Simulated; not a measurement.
## Notes on Cs₂TiBr₆

```
Ti Cs Br
1.0
     0.00000    5.07347    5.07347
     5.07347    0.00000    5.07347
     5.07347    5.07347    0.00000
Ti Cs Br
1 2 6
Cartesian
  0.0000 0.0000 0.0000
  2.5367 2.5367 2.5367
  7.6102 7.6102 7.6102
  2.3845 5.0735 5.0735
  5.0735 2.3845 5.0735
  7.7624 5.0735 5.0735
  5.0735 7.7624 5.0735
  5.0735 5.0735 2.3845
  5.0735 5.0735 7.7624
```

Method: PBE, no spin polarisation; PAW, plane waves to 420 eV, 5×5×5 Γ-centred mesh, fermi-dirac occupations (width 0.1 eV), atoms fixed.

Q: Which atom feels the largest force, and which way?

A: The largest is on Br5 (and as large on other atoms): 1.71 eV/Å, components (0.00, 1.71, 0.00). It makes 180° with the line to a nearest neighbour, Ti1 at 2.38 Å, pointing away from it.

Q: Metal or insulator? Give the gap.

A: The gap is 1.69 eV, indirect (the least direct gap found is 1.73 eV).

Q: Give the Bader charges.

A: Bader charges in e: Cs +0.81, Ti +1.81, Br -0.57. In the mean Ti gives up most and Br takes most.

Q: What does the stress say?

A: The pressure is 8.8 GPa (compression positive), so with the atoms held at these fractions the cell would first expand; the forces are large, so a full relaxation may end otherwise.

Q: What do density and ELF say about some of the short contacts?

A: Ti–Br at 2.38 Å: least valence density 0.54 e/Å³ and ELF 0.30 there. Cs–Br at 3.59 Å: least valence density 0.07 e/Å³ and ELF 0.05 there, a closed-shell (ionic or weak) contact. Both are smooth PAW fields, read partly inside the augmentation spheres.

Origin: a known structure type with other elements, at an estimated volume, so it need not be a known compound. Caveats: atoms or cell far from equilibrium.

Cost: the run behind this (9 atoms in its input) took 74 s on one thread (processor not recorded). The program was a development build.
